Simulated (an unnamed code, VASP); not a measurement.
# Two plane-wave programs on Cu2O

File POSCAR:

```
Cu2O
1.0
    0.0000000000      2.5882966000      2.4882501796
    2.5882966000      0.0000000000      2.4882501796
    2.5882966000      2.5882966000      0.0000000000
O Cu
1 2
Direct
    0.0000000000      0.0000000000      0.0000000000
    0.2500000000      0.2500000000      0.2500000000
    0.7500000000      0.7500000000      0.7500000000
```

Contents of INCAR.step1:

```
SYSTEM = Cu2O
ALGO = Normal ; EDIFF = 1E-4
ENCUT = 520 ; GGA = PE
ISMEAR = -1 ; LASPH = .True.
LCHARG = .False. ; LREAL = .False.
LWAVE = .True. ; NBANDS = 21
NELM = 100 ; PREC = Accurate
SIGMA = 0.02
```

The input INCAR.step2:

```
SYSTEM = Cu2O
ALGO = Normal ; EDIFF = 1E-6
ENCUT = 520 ; ISIF = 2
ISMEAR = -1 ; ISTART = 1
LASPH = .True. ; LCHARG = .False.
LMIXTAU = .True. ; LREAL = .False.
LWAVE = .False. ; METAGGA = R2SCAN
NBANDS = 21 ; NELM = 100
PREC = Accurate ; SIGMA = 0.02
```

The input KPOINTS:

```
k-points
0
Gamma
  8 8 8
  0 0 0
```

Input for the unnamed code:

```yaml
crystal:
  lattice:
    - [0.0, 2.5882966, 2.4882501796]
    - [2.5882966, 0.0, 2.4882501796]
    - [2.5882966, 2.5882966, 0.0]
  atoms:
    - { symbol: O, position: [0.0, 0.0, 0.0] }
    - { symbol: Cu, position: [0.25, 0.25, 0.25] }
    - { symbol: Cu, position: [0.75, 0.75, 0.75] }
kpoints:
  mp_grid: { grid: [8, 8, 8] }
  band_path:
    path:
      - [0.0, 0.0, 0.0]
      - [0.5, 0.0, 0.5]
      - [0.625, 0.25, 0.625]
      - [0.375, 0.375, 0.75]
      - [0.5, 0.5, 0.5]
      - [0.5, 0.25, 0.75]
      - [0.0, 0.0, 0.494792]
      - [-0.000326, 0.218099, 0.218099]
    npoints: 1
hamiltonian:
  xc: r2scan
scf:
  occupations: { method: fermi_dirac, width: 0.02 }
  n_extra_bands: 4
output:
  forces: true
  stress: true
  eigenvalues: true
  write_density: true
  write_potential: true
  elf: true
  volumetric_format: npy
```

Change from the starting cell: epitaxial_xy strain +1.7%.

Alike in both runs: task single point; functional r2SCAN; k mesh 8 × 8 × 8; occupations fermi-dirac, width 0.02 eV; no spin polarisation.

|  | VASP | unnamed code |
| --- | --- | --- |
| version | VASP 6.6.1 | unnamed code |
| potentials or method | VASP PAW PBE potentials, release 64 (O, Cu) | plane waves, PAW |
| plane-wave cutoff (eV) | 520 | 500 |
| valence electrons in the cell | 28 | 44 |

|  | VASP | unnamed code | unnamed code less VASP |
| --- | --- | --- | --- |
| pressure (GPa) | -0.7 | -1.3 | -0.54 |
| largest component of the traceless stress (GPa) | 1.32 | 1.25 | -0.069 |

With one functional, cell and mesh, what is left measures potentials, basis and numerics. The two sets of potentials don't hold the same shells in valence.

Caveats: the PAW data sets were made with another functional, which shifts forces and pressure a little (VASP); the run has no spin polarisation; semilocal functionals often make such compounds metallic where correlation or magnetic order opens a gap, which also shifts bond lengths.

Run times:

- unnamed code: 5.7 s of wall time on 4 threads of an Intel Xeon at 2.5 GHz (Skylake/Cascade Lake), started by `dft run input.yaml --threads 4 --pin off --max-ram 3686MiB --backend cpu --events-out ev --progress --plain --runs-dir out`.

Each time is that of a single run on a shared host, so it is rough. A run may also have computed things that aren't shown. The unnamed code was a development build. These times show the scale of the cost.
